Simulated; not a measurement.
# Zn2SeS: the band gap up the ladder of functionals

An exercise on one series of results from a longer session: the logs are not shown, and one member is left open.

Program: an electronic-structure code. PAW datasets, plane waves. (Calculated; spin-unpolarised; the phase may be known or hypothetical.)

## The structure to begin with

The cell was relaxed beforehand with r2SCAN.

The symmetry is P-4m2 (No. 115, tetragonal); a = 3.909 Å, c = 5.523 Å in the conventional setting, 21.10 Å³ an atom. Around S lie 4 Zn at 2.35 Å; around Zn lie 2 S at 2.35 Å and 2 Se at 2.43 Å; around Se lie 4 Zn at 2.43 Å.

The structure in full:

```cif
data_structure
_symmetry_space_group_name_H-M 'P-4m2'
_symmetry_Int_Tables_number 115
_cell_length_a 3.9091
_cell_length_b 3.9091
_cell_length_c 5.5227
_cell_angle_alpha 90.000
_cell_angle_beta 90.000
_cell_angle_gamma 90.000
_cell_volume 84.39
loop_
_atom_site_label
_atom_site_type_symbol
_atom_site_symmetry_multiplicity
_atom_site_Wyckoff_symbol
_atom_site_fract_x
_atom_site_fract_y
_atom_site_fract_z
_atom_site_occupancy
S1 S 1 a 0.00000 0.00000 0.00000 1
Zn1 Zn 2 g 0.00000 0.50000 0.76291 1
Se1 Se 1 c 0.50000 0.50000 0.50000 1
```

The first run:

The input, input.yaml:

```yaml
crystal:
  lattice:
    - [3.9090676328, 0.0, 0.0]
    - [0.0, 3.9090676328, 0.0]
    - [0.0, 0.0, 5.5226618231]
  atoms:
    - { symbol: S, position: [0.0, 0.0, 0.0] }
    - { symbol: Zn, position: [0.0, 0.5, 0.7629141167] }
    - { symbol: Se, position: [0.5, 0.5, 0.5] }
    - { symbol: Zn, position: [0.5, 0.0, 0.2370858833] }
kpoints:
  mp_grid: { grid: [6, 6, 6] }
  band_path:
    path:
      - [[0.0, 0.0, 0.0], [-2.119135831561e-118, 0.5, -8.169349186253e-69], [0.5, 0.5, -3.722134873227e-34], [0.0, 0.0, 0.0], [6.350698090602e-51, -6.635813364981e-85, 0.5], [6.350698090602e-51, 0.5, 0.5], [0.5, 0.5, 0.5], [6.350698090602e-51, -6.635813364981e-85, 0.5]]
      - [[-2.119135831561e-118, 0.5, -8.169349186253e-69], [6.350698090602e-51, 0.5, 0.5]]
      - [[0.5, 0.5, -3.722134873227e-34], [0.5, 0.5, 0.5]]
    npoints: 10
hamiltonian:
  xc: pbe
scf:
  occupations: { method: fermi_dirac, width: 0.02 }
  n_extra_bands: 5
output:
  forces: true
  stress: true
  eigenvalues: true
```

Started as:

```bash
$ dft run input.yaml --threads 2 --pin off --max-ram 2211MiB --backend cpu --events-out ev --progress --plain --runs-dir out
```

Steps of the session up to this table: Band structure with PBE; Single point with r2SCAN; Single point with HSE06; PBE+SOC at the same geometry; Quasiparticle levels, G0W0@PBE; PBE0.

One of the session's tables, all rows but one given; the rest of the session is left out.

| level | gap (eV) |
| --- | --- |
| PBE | 1.62 |
| r2SCAN | 2.17 |
| HSE06 | 2.77 |
| PBE+SOC | 1.53 |
| G0W0@PBE (251 empty bands) | ? |
| PBE0 | 3.43 |

Estimate the missing values for G0W0@PBE (251 empty bands).

The run gave: gap (eV): 2.74. In the column «gap (eV)» it lies between r2SCAN (2.17) and HSE06 (2.77).

Meshes: PBE 6×6×6, r2SCAN 6×6×6, HSE06 4×4×4, PBE+SOC 6×6×6, PBE0 4×4×4

Against G0W0@PBE, PBE is short by 1.12 eV, at 59 % of it, and r2SCAN 79 %. PBE0 lies 0.66 eV above HSE06, which differs from it by screening the long-range exchange. G0W0 here is at a finite number of bands, screening cutoff and k mesh, not at the basis limit.

To keep in mind: Warnings in the runs' records: stress exchange threshold loose, stress scf threshold loose.

Timing: 6 timed runs behind this (inputs of 4 atoms) took 12 s to 4.2 min of wall time each (median 69 s), on 2 threads of Arm Neoverse V1. For example: PBE band structure, 12 s; r2SCAN single point, 17 s; PBE0 single point, 91 s; HSE06 single point, 91 s. The times give a sense of scale, and aren't a controlled comparison. The hosts were shared with other jobs. The program was a development build.
